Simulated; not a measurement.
A crystal relaxed with r2SCAN has space group R-3m:H (No. 166) and a = 4.009 Å, c = 19.876 Å.

| atom | site | x | y | z |
| --- | --- | --- | --- | --- |
| Ge | 3a | 0.0000 | 0.0000 | 0.0000 |
| Xx | 3b | 0.6667 | 0.3333 | 0.8333 |
| S | 6c | 0.3333 | 0.6667 | 0.9256 |

The r2SCAN gap is direct at F: 0.28 eV. PBE gives a direct gap of 0.11 eV at F. Meshes: r2SCAN 8×8×8, PBE 8×8×8.

Task: Which element is Xx?
A. C
B. Pb
C. Si
D. Sn

Result: B. Xx is Pb: GePbS₂ as one 4-atom ordering (R-3m) on the rocksalt lattice. Ge has 6 S at 2.75 Å; Pb has 6 S at 2.95 Å; S has 3 Ge at 2.75 Å and 3 Pb at 2.95 Å.

Values at 0 K without nuclear motion; spin polarisation is off, and the phase may be a hypothetical one.

Spin-orbit coupling is left out; in compounds of Pb, Bi, Tl or Hg it can lower a gap by up to about 1 eV, split its edges or invert the bands.

Gaps or overlaps of about a tenth of an eV are at the limit of these meshes: between the points read a gap can be smaller or closed.

Wall-clock times with 4 atoms in the input: PBE band structure, 7.4 s; r2SCAN single point, 14 s; r2SCAN relaxation, 33 s; PBE relaxation, 36 s. They ran on 2 threads of Arm Neoverse V1. This isn't a like-for-like benchmark. The hosts were shared, and the program was a development build.
